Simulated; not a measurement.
The calculation used an electronic-structure code, DFT PBE, scalar-relativistic, plane waves, PAW. All cells share a 420 eV cutoff and Γ-centred k meshes spaced at most about 0.3 Å⁻¹ (about 0.25 or finer for metals, 2π included). No spin polarisation.

These are static total energies at zero pressure.

Question: Order these relaxed structures of IrRu4 by energy, lowest first, with the energy over the lowest of them.
A.

```
Ru Ir
1.0
    -3.02075    3.02075    1.91052
     3.02075   -3.02075    1.91052
     3.02075    3.02075   -1.91052
Ru Ir
4 1
Direct
  0.90155 0.69795 0.59950
  0.30205 0.90155 0.20360
  0.69795 0.09845 0.79640
  0.09845 0.30205 0.40050
  0.50000 0.50000 0.00000
```

B.

```
Ru Ir
1.0
     2.72697    0.00000    0.00000
    -1.36349    2.36163    0.00000
     0.00000    0.00000   21.59193
Ru Ir
8 2
Direct
  0.33333 0.66667 0.64826
  0.33333 0.66667 0.85174
  0.33333 0.66667 0.04978
  0.33333 0.66667 0.45022
  0.66667 0.33333 0.95022
  0.66667 0.33333 0.14826
  0.66667 0.33333 0.35174
  0.66667 0.33333 0.54978
  0.33333 0.66667 0.25000
  0.66667 0.33333 0.75000
```

Answer: B (0 meV/atom), A (66 meV/atom). Forms: B P6_3/mmc; A I4/m. Counting all near atoms (those within 1.25 times the shortest distance at each site): B has Ru 12, Ir 12; A has Ru 12, Ir 12. Both come from invented guesses.

Spin–orbit coupling, which can matter for Ir, is left out. Cells relaxed within their symmetry can be saddle points. Some candidate types were left out of the draw beforehand, so a known form may be missing.
